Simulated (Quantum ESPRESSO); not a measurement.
# Tuning the work function of Au(111), part 7 of 12

Aim: how a monolayer of each of several elements shifts the work function of Au(111).

Quantum ESPRESSO 7.5; plane-wave DFT, PBE, GBRV ultrasoft pseudopotentials.

So far. Step 10 (Projections on atomic orbitals, Li overlayer): The atomic orbitals miss 0.1 % of the occupied states; for empty states the projections can miss much more. Step 11 (Relaxing the ions, Na overlayer): The relaxation lowers the energy by 8 meV an atom. On the free atoms the largest force ends at 0.016 eV/Å.

## (12) SCF with pw.x, Na overlayer

Input file Na.esm.in:

```
&control
  prefix = 'Na.esm'
  outdir = './out'
  pseudo_dir = './pseudo'
  calculation = 'scf'
  tprnfor = .true.
/
&system
  ibrav = 0
  nat = 6
  ntyp = 2
  ecutwfc = 40
  ecutrho = 200
  occupations = 'smearing'
  smearing = 'mv'
  degauss = 0.02
  assume_isolated = 'esm'
  esm_bc = 'bc1'
/
&electrons
  conv_thr = 1e-07
  mixing_beta = 0.4
  electron_maxstep = 120
  mixing_mode = 'local-TF'
/
ATOMIC_SPECIES
  Au  196.9666  au_pbe_v1.uspp.F.UPF
  Na  22.9898  na_pbe_v1.5.uspp.F.UPF
CELL_PARAMETERS angstrom
  2.88499566724111 0.00000000000000 0.00000000000000
  1.44249783362056 2.49847953763884 0.00000000000000
  0.00000000000000 0.00000000000000 28.42235639317470
ATOMIC_POSITIONS crystal
  Au  0.666666666700 0.666666666700 -0.214585138600
  Au  0.000000000000 0.000000000000 -0.131707101800
  Au  0.333333333300 0.333333333300 -0.048829065000
  Au  0.666666666700 0.666666666700 0.036855139700
  Au  0.000000000000 0.000000000000 0.125310243800
  Na  0.333333333300 0.333333333300 0.214585138600
K_POINTS automatic
  12 12 1 0 0 0
```

The run is started by

```bash
$ OMP_NUM_THREADS=1 mpirun -n 4 pw.x -nk 4 -in Na.esm.in > Na.esm.out
```

Log:

```text
[banner, memory and clock lines left out]
Program PWSCF v.7.5 starts
[citation notice left out]

[...]
Message from routine setup:
[...]
bravais-lattice index     =            0
     lattice parameter (alat)  =       5.4519  a.u.
     unit-cell volume          =    1382.5398 (a.u.)^3
     number of atoms/cell      =            6
     number of atomic types    =            2
     number of electrons       =        64.00
     number of Kohn-Sham states=           38
     kinetic-energy cutoff     =      40.0000  Ry
     charge density cutoff     =     200.0000  Ry
     scf convergence threshold =      1.0E-07
     mixing beta               =       0.4000
     number of iterations used =            8  local-TF  mixing
     Exchange-correlation=  SLA  PW   PBX  PBC
                           (   1   4   3   4   0   0   0)

     Effective Screening Medium Method
     Boundary Conditions: Vacuum-Slab-Vacuum
     total charge in unit cell        =   0.0000
     grid points for fit at edges     =        4

[...]
PseudoPot. # 1 for Au read from file:
     ./pseudo/au_pbe_v1.uspp.F.UPF
     Pseudo is Ultrasoft + core correction, Zval = 11.0
     Generated by new atomic code, or converted to UPF format
     Using radial grid of  985 points,  7 beta functions with:
                l(1) =   0
                l(2) =   0
                l(3) =   1
                l(4) =   1
                l(5) =   2
                l(6) =   2
                l(7) =   3
     Q(r) pseudized with  6 coefficients,  rinner =    1.900   1.900   1.900
                                                       1.900   1.900   1.900
                                                       1.900

     PseudoPot. # 2 for Na read from file:
     ./pseudo/na_pbe_v1.5.uspp.F.UPF
     Pseudo is Ultrasoft, Zval =  9.0
     Generated by new atomic code, or converted to UPF format
     Using radial grid of  819 points,  5 beta functions with:
                l(1) =   0
                l(2) =   0
                l(3) =   1
                l(4) =   1
                l(5) =   2
     Q(r) pseudized with  8 coefficients,  rinner =    1.250   1.250   1.250
                                                       1.250   1.250

     atomic species   valence    mass     pseudopotential
     Au               11.00   196.96660     Au( 1.00)
     Na                9.00    22.98980     Na( 1.00)

      6 Sym. Ops. (no inversion) found

[...]
number of k points=    19  Marzari-Vanderbilt smearing, width (Ry)=  0.0200
[...]
Dense  grid:    66193 G-vectors     FFT dimensions: (  25,  25, 243)

     Smooth grid:    46885 G-vectors     FFT dimensions: (  24,  24, 225)

     Check: negative core charge=   -0.000006

     Initial potential from superposition of free atoms

     starting charge      63.9931, renormalised to      64.0000

     negative rho (up, down):  2.346E-04 0.000E+00
     Starting wfcs are   50 randomized atomic wfcs

     per-process dynamical memory:    78.3 Mb

     Self-consistent Calculation

     iteration #  1     ecut=    40.00 Ry     beta= 0.40
     Davidson diagonalization with overlap
     ethr =  1.00E-02,  avg # of iterations =  7.0

     negative rho (up, down):  8.287E-04 0.000E+00

     total energy              =    -670.15306971 Ry
     estimated scf accuracy    <       1.00409662 Ry

     iteration #  2     ecut=    40.00 Ry     beta= 0.40
[...]
negative rho (up, down):  3.169E-03 0.000E+00

[...]
total energy              =    -670.13252987 Ry
     estimated scf accuracy    <       0.54648863 Ry

     iteration #  3     ecut=    40.00 Ry     beta= 0.40
[...]
negative rho (up, down):  2.215E-03 0.000E+00

[...]
total energy              =    -670.18099878 Ry
     estimated scf accuracy    <       0.02389534 Ry

     iteration #  4     ecut=    40.00 Ry     beta= 0.40
[...]
c_bands:  2 eigenvalues not converged
     c_bands:  2 eigenvalues not converged
     c_bands:  2 eigenvalues not converged
     c_bands:  2 eigenvalues not converged
     c_bands:  3 eigenvalues not converged
[...]
negative rho (up, down):  1.956E-03 0.000E+00

[...]
total energy              =    -670.23472217 Ry
     estimated scf accuracy    <       0.03256010 Ry

     iteration #  5     ecut=    40.00 Ry     beta= 0.40
[...]
c_bands:  1 eigenvalues not converged
     c_bands:  1 eigenvalues not converged
     c_bands:  1 eigenvalues not converged
     c_bands:  1 eigenvalues not converged
     c_bands:  1 eigenvalues not converged
[...]
negative rho (up, down):  2.381E-04 0.000E+00

[...]
total energy              =    -670.23428626 Ry
     estimated scf accuracy    <       0.02856220 Ry

     iteration #  6     ecut=    40.00 Ry     beta= 0.40
[...]
negative rho (up, down):  2.519E-05 0.000E+00

[...]
total energy              =    -670.23506479 Ry
     estimated scf accuracy    <       0.01825263 Ry

[...]
iteration # 27     ecut=    40.00 Ry     beta= 0.40
[...]
negative rho (up, down):  2.703E-05 0.000E+00

[...]
total energy              =    -670.23692871 Ry
     estimated scf accuracy    <       0.00000079 Ry

     iteration # 28     ecut=    40.00 Ry     beta= 0.40
[...]
negative rho (up, down):  4.770E-05 0.000E+00

[...]
total energy              =    -670.23687215 Ry
     estimated scf accuracy    <       0.00000018 Ry

     iteration # 29     ecut=    40.00 Ry     beta= 0.40
[...]
c_bands:  1 eigenvalues not converged
[...]
negative rho (up, down):  4.851E-05 0.000E+00

[...]
total energy              =    -670.23687479 Ry
     estimated scf accuracy    <       0.00000032 Ry

     iteration # 30     ecut=    40.00 Ry     beta= 0.40
[...]
negative rho (up, down):  5.401E-05 0.000E+00

[...]
End of self-consistent calculation

          k = 0.0000 0.0000 0.0000 (  6025 PWs)   bands (ev):

   -57.6526 -29.5263 -29.4672 -29.4672 -13.7914 -13.0165 -12.1765 -11.6142
   -11.5429  -9.3625  -9.1375  -8.9676  -8.9644  -8.9644  -8.8646  -8.8646
    -8.7648  -8.7648  -8.6928  -8.6928  -8.5389  -8.5389  -8.2280  -7.5082
    -7.5082  -7.4273  -7.4273  -7.1814  -7.1814  -7.0006  -6.7899  -6.7899
    -6.4339  -6.4339  -5.3460  -4.6297  -1.8949  -0.9222

          k = 0.0000 0.0962 0.0000 (  6013 PWs)   bands (ev):

   -57.6502 -29.5227 -29.4883 -29.4716 -13.5786 -12.8059 -11.9654 -11.4120
   -11.3556  -9.3620  -9.2490  -9.0621  -9.0483  -8.8935  -8.8325  -8.8109
    -8.7589  -8.7110  -8.6330  -8.6011  -8.5651  -8.4133  -8.4123  -7.7078
    -7.6210  -7.5933  -7.4234  -7.3950  -7.1743  -7.0609  -6.7867  -6.7236
    -6.4245  -6.1083  -5.0343  -4.0452  -1.7309  -0.7806

[...]
the Fermi energy is    -4.3252 ev

!    total energy              =    -670.23686359 Ry
     estimated scf accuracy    <       0.00000009 Ry
     smearing contrib. (-TS)   =      -0.00146815 Ry
     internal energy E=F+TS    =    -670.23539544 Ry

     The total energy is F=E-TS. E is the sum of the following terms:
     one-electron contribution =   17865.79330487 Ry
     hartree contribution      =   -8905.71659788 Ry
     xc contribution           =    -325.59280563 Ry
     ewald contribution        =   -9304.71929680 Ry

     convergence has been achieved in  30 iterations

     negative rho (up, down):  5.401E-05 0.000E+00

     Forces acting on atoms (cartesian axes, Ry/au):

     atom    1 type  1   force =     0.00000000    0.00000000   -0.01715666
     atom    2 type  1   force =     0.00000000    0.00000000    0.00528514
     atom    3 type  1   force =     0.00000000    0.00000000    0.01146099
     atom    4 type  1   force =     0.00000000    0.00000000    0.00003836
     atom    5 type  1   force =     0.00000000    0.00000000    0.00031540
     atom    6 type  2   force =     0.00000000    0.00000000   -0.00025935

     Total force =     0.021303     Total SCF correction =     0.002224
     SCF correction compared to forces is large: reduce conv_thr to get better values

[...]
```

Wall time 2.1 min (4 MPI ranks of Arm Neoverse V1, shared host); peak memory 0.86 GiB.

This step gave:

| Item | Value |
| --- | --- |
| free energy | -9119.0371 eV |
| Fermi energy | -4.325 eV |
| vacuum line at the lower end of the cell, over the Fermi level | 5.069 eV |
| vacuum line at the upper end of the cell, over the Fermi level | 3.582 eV |

The potential energy, planar mean oscillates, so the rows of the table below give means over windows of 2.46 Å about each position, cut where the curve ends. Its maxima inside the range that stand out by 2 % of the span (Å: eV): -4.9: 0.342, -2.6: 0.294, -0.1: 0.820, 2.3: 1.22, 4.9: 1.12, 6.1: 39.1. Its minima: -5.6: -2.79, -4.2: -3.08, -1.9: -2.98, 0.6: -2.91, 3.2: -2.96, 5.3: -0.522, 6.9: -1.57.

Electrostatic potential energy of an electron; zero at the Fermi level. Table of potential energy, planar mean by z; means over each step:

z (Å), potential energy, planar mean (eV) and a bar from the least value:
```
   -12.92        5.1 ##############
   -10.46        5.1 ##############
    -8.00        3.7 ############
    -5.54       -1.7 
    -3.08       -1.9 
    -0.62       -1.7 #
     1.84       -1.4 #
     4.30       -1.0 ##
     6.76       12.8 ##############################
     9.22        3.4 ###########
    11.68        3.6 ###########
    14.14        3.6 ###########
```

The covered face stands at 3.58 eV against 5.33 eV when clean.

Inside the slab this potential holds the local part of the pseudopotentials, which can be repulsive at the nuclei; only its value in the vacuum has a meaning of its own.

## (13) Projected density of states, Na overlayer

Input file Na.pdos.in:

```
&projwfc
  prefix = 'Na.esm'
  outdir = './out'
  filpdos = 'Na.pdos'
  Emin = -12.325
  Emax = -0.325
  DeltaE = 0.1
  ngauss = 0
  degauss = 0.01
/
```

The run is started by

```bash
$ OMP_NUM_THREADS=1 mpirun -n 4 projwfc.x -in Na.pdos.in > Na.pdos.out
```

Log:

```text
[banner, memory and clock lines left out]
Program PROJWFC v.7.5 starts

          URL

     ./out/Na.esm.save/

     IMPORTANT: XC functional enforced from input :
     Exchange-correlation= PBE
                           (   1   4   3   4   0   0   0)
     Any further DFT definition will be discarded
     Please, verify this is what you really want

     Check: negative core charge=   -0.000006

     negative rho (up, down):  5.401E-05 0.000E+00

     Gaussian broadening (read from input): ngauss,degauss=   0    0.010000

     Calling projwave ....
     one sub-group per band group will be used

     linear algebra parallelized on   4 procs

  Problem Sizes
  natomwfc =           50
  nx       =           25
  nbnd     =           38
  nkstot   =           19
  npwx     =         1511
  nkb      =          138

     Atomic states used for projection
     (read from pseudopotential files):

     state #   1: atom   1 (Au ), wfc  1 (l=2 m= 1)
     state #   2: atom   1 (Au ), wfc  1 (l=2 m= 2)
     state #   3: atom   1 (Au ), wfc  1 (l=2 m= 3)
     state #   4: atom   1 (Au ), wfc  1 (l=2 m= 4)
     state #   5: atom   1 (Au ), wfc  1 (l=2 m= 5)
     state #   6: atom   1 (Au ), wfc  2 (l=0 m= 1)
     state #   7: atom   1 (Au ), wfc  3 (l=1 m= 1)
     state #   8: atom   1 (Au ), wfc  3 (l=1 m= 2)
     state #   9: atom   1 (Au ), wfc  3 (l=1 m= 3)
     state #  10: atom   2 (Au ), wfc  1 (l=2 m= 1)
     state #  11: atom   2 (Au ), wfc  1 (l=2 m= 2)
     state #  12: atom   2 (Au ), wfc  1 (l=2 m= 3)
     state #  13: atom   2 (Au ), wfc  1 (l=2 m= 4)
     state #  14: atom   2 (Au ), wfc  1 (l=2 m= 5)
     state #  15: atom   2 (Au ), wfc  2 (l=0 m= 1)
     state #  16: atom   2 (Au ), wfc  3 (l=1 m= 1)
     state #  17: atom   2 (Au ), wfc  3 (l=1 m= 2)
     state #  18: atom   2 (Au ), wfc  3 (l=1 m= 3)
     state #  19: atom   3 (Au ), wfc  1 (l=2 m= 1)
     state #  20: atom   3 (Au ), wfc  1 (l=2 m= 2)
     state #  21: atom   3 (Au ), wfc  1 (l=2 m= 3)
     state #  22: atom   3 (Au ), wfc  1 (l=2 m= 4)
     state #  23: atom   3 (Au ), wfc  1 (l=2 m= 5)
     state #  24: atom   3 (Au ), wfc  2 (l=0 m= 1)
     state #  25: atom   3 (Au ), wfc  3 (l=1 m= 1)
     state #  26: atom   3 (Au ), wfc  3 (l=1 m= 2)
     state #  27: atom   3 (Au ), wfc  3 (l=1 m= 3)
     state #  28: atom   4 (Au ), wfc  1 (l=2 m= 1)
     state #  29: atom   4 (Au ), wfc  1 (l=2 m= 2)
     state #  30: atom   4 (Au ), wfc  1 (l=2 m= 3)
     state #  31: atom   4 (Au ), wfc  1 (l=2 m= 4)
     state #  32: atom   4 (Au ), wfc  1 (l=2 m= 5)
     state #  33: atom   4 (Au ), wfc  2 (l=0 m= 1)
     state #  34: atom   4 (Au ), wfc  3 (l=1 m= 1)
     state #  35: atom   4 (Au ), wfc  3 (l=1 m= 2)
     state #  36: atom   4 (Au ), wfc  3 (l=1 m= 3)
     state #  37: atom   5 (Au ), wfc  1 (l=2 m= 1)
     state #  38: atom   5 (Au ), wfc  1 (l=2 m= 2)
     state #  39: atom   5 (Au ), wfc  1 (l=2 m= 3)
     state #  40: atom   5 (Au ), wfc  1 (l=2 m= 4)
     state #  41: atom   5 (Au ), wfc  1 (l=2 m= 5)
     state #  42: atom   5 (Au ), wfc  2 (l=0 m= 1)
     state #  43: atom   5 (Au ), wfc  3 (l=1 m= 1)
     state #  44: atom   5 (Au ), wfc  3 (l=1 m= 2)
     state #  45: atom   5 (Au ), wfc  3 (l=1 m= 3)
     state #  46: atom   6 (Na ), wfc  1 (l=0 m= 1)
     state #  47: atom   6 (Na ), wfc  2 (l=1 m= 1)
     state #  48: atom   6 (Na ), wfc  2 (l=1 m= 2)
     state #  49: atom   6 (Na ), wfc  2 (l=1 m= 3)
     state #  50: atom   6 (Na ), wfc  3 (l=0 m= 1)

[... projections of each state ...]
Lowdin Charges:

     Atom #   1: total charge =  10.9738, s =  0.5087,
     Atom #   1: total charge =  10.9738, p =  0.8060, pz=  0.1776, px=  0.3142, py=  0.3142,
     Atom #   1: total charge =  10.9738, d =  9.6591, dz2=  1.9411, dxz=  1.9491, dyz=  1.9491, dx2-y2=  1.9099, dxy=  1.9099,
     Atom #   2: total charge =  11.0007, s =  0.4081,
     Atom #   2: total charge =  11.0007, p =  0.9568, pz=  0.3235, px=  0.3166, py=  0.3166,
     Atom #   2: total charge =  11.0007, d =  9.6358, dz2=  1.9049, dxz=  1.9423, dyz=  1.9423, dx2-y2=  1.9232, dxy=  1.9232,
     Atom #   3: total charge =  11.0001, s =  0.4066,
     Atom #   3: total charge =  11.0001, p =  0.9612, pz=  0.3125, px=  0.3243, py=  0.3243,
     Atom #   3: total charge =  11.0001, d =  9.6324, dz2=  1.9054, dxz=  1.9399, dyz=  1.9399, dx2-y2=  1.9236, dxy=  1.9236,
     Atom #   4: total charge =  11.0153, s =  0.4195,
     Atom #   4: total charge =  11.0153, p =  0.9606, pz=  0.3125, px=  0.3240, py=  0.3240,
     Atom #   4: total charge =  11.0153, d =  9.6353, dz2=  1.9084, dxz=  1.9434, dyz=  1.9434, dx2-y2=  1.9200, dxy=  1.9200,
     Atom #   5: total charge =  11.4246, s =  0.5499,
     Atom #   5: total charge =  11.4246, p =  1.1932, pz=  0.3959, px=  0.3986, py=  0.3986,
     Atom #   5: total charge =  11.4246, d =  9.6814, dz2=  1.9242, dxz=  1.9609, dyz=  1.9609, dx2-y2=  1.9177, dxy=  1.9177,
     Atom #   6: total charge =   8.5266, s =  2.5330,
     Atom #   6: total charge =   8.5266, p =  5.9936, pz=  1.9978, px=  1.9979, py=  1.9979,
     Atom #   6: total charge =   8.5266, d =  0.0000, dz2=  0.0000, dxz=  0.0000, dyz=  0.0000, dx2-y2=  0.0000, dxy=  0.0000,
     Spilling Parameter:   0.0009

Note: The following floating-point exceptions are signalling: IEEE_DIVIDE_BY_ZERO IEEE_UNDERFLOW_FLAG
Note: The following floating-point exceptions are signalling: IEEE_DIVIDE_BY_ZERO IEEE_UNDERFLOW_FLAG
Note: The following floating-point exceptions are signalling: IEEE_DIVIDE_BY_ZERO IEEE_UNDERFLOW_FLAG
Note: The following floating-point exceptions are signalling: IEEE_DIVIDE_BY_ZERO IEEE_UNDERFLOW_FLAG
```

It took 1.5 s on 4 MPI ranks; peak memory 0.13 GiB; 6 s of CPU time.

Read from the output:

| Quantity | Value |
| --- | --- |
| spilling of the projection | 9.00e-4 |

Projected DOS an atom over height of the atomic layer and energy from the Fermi level. Columns are the atomic layers from the bottom up.

Ten even steps from '_' (0.00 states/eV) to '@' (3.30 states/eV), each cell a mean:
```
............
____________
..______....
..........__
____________
..______..__
..........__
------::..__
%%%%##**--__
##++++##**__
%%==++####__
**==**++%%__
%%++++**##__
%%%%@@##@@__
++******%%__
==++++++##__
--==--++==__
==**++++==__
::++++==--__
..::::..____
__....______
____________
```
Columns: height of the atomic layer (Å) from -6.10 to 6.10; rows upwards: energy from the Fermi level (eV) from -8.00 to 1.40.

The atomic orbitals miss 0.1 % of the occupied states; for empty states the projections can miss much more.

[end of part 7 of 12]

[Logs are printed without paths, hosts, clocks, repeated set-up lines and the standing remarks that a program may print on its own settings, such as how far it seeks lower states.]

[Hosts, paths, dates, database ids (printed as entryN), source tags and the programs' standing remarks are cut or masked in the printed files.]

[Maps of the electrostatic potential energy from the unnamed code leave out the sawtooth potential of an applied field or a dipole correction, so their vacuum need not be flat; planar profiles and work functions include it.]
